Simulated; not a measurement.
The calculation used DFT PBE, scalar-relativistic, plane waves, PAW. Plane waves to 420 eV, a 10×10×12 mesh through Γ for the 3-atom cell and 0.10 eV Gaussian smearing; no spin polarisation.

The zero of energy is the elements' standard structures at the same level; no fitted shifts are applied.

Task: Propose a candidate for a tetragonal metal with formula MgTe₂, with a formation energy near −0.27 eV/atom and a density near 5.06 g/cm³, in a cell of 3 atoms.

Result: MgTe₂, space group P4/mmm (No. 123). Mg is surrounded by 8 Te at 3.14 Å; around Te lie 4 Mg at 3.14 Å and 4 Te at 3.31 Å.

```cif
data_structure
_symmetry_space_group_name_H-M 'P4/mmm'
_symmetry_Int_Tables_number 123
_cell_length_a 4.6869
_cell_length_b 4.6869
_cell_length_c 4.1728
_cell_angle_alpha 90.000
_cell_angle_beta 90.000
_cell_angle_gamma 90.000
_cell_volume 91.67
loop_
_atom_site_label
_atom_site_type_symbol
_atom_site_symmetry_multiplicity
_atom_site_Wyckoff_symbol
_atom_site_fract_x
_atom_site_fract_y
_atom_site_fract_z
_atom_site_occupancy
Mg1 Mg 1 d 0.50000 0.50000 0.50000 1
Te1 Te 2 f 0.00000 0.50000 0.00000 1
```

| Property | Result |
| --- | --- |
| Volume per atom | 30.56 Å³ |
| Density | 5.06 g/cm³ |
| Formation energy | −0.27 eV/atom |
| Gap on the 10×10×12 mesh of the 3-atom cell | 0 eV (a metal) |

The structure comes from a generated guess, relaxed at this level; another structure or a mixture of phases may lie lower. The answer needn't be unique; the calculation gave this one.

Spin–orbit coupling, which can matter for Te, is left out. The reference form of Te is held partly by dispersion forces, which this level lacks. A structure relaxed within its symmetry needn't be a true minimum.

Wall times with 3 atoms in the input, where recorded: PBE single point, 3.6 s; PBE cell relaxation (2 runs), 1.9 to 2.1 min each. They ran on one thread of Arm Neoverse N1. Launch command: `dft run input.yaml --threads 1 --pin off --max-ram 2048MiB --backend cpu --events-out ev --progress --plain --runs-dir out`. Each time covers all that its run computed. The hosts were shared with other jobs. The program was a development build.
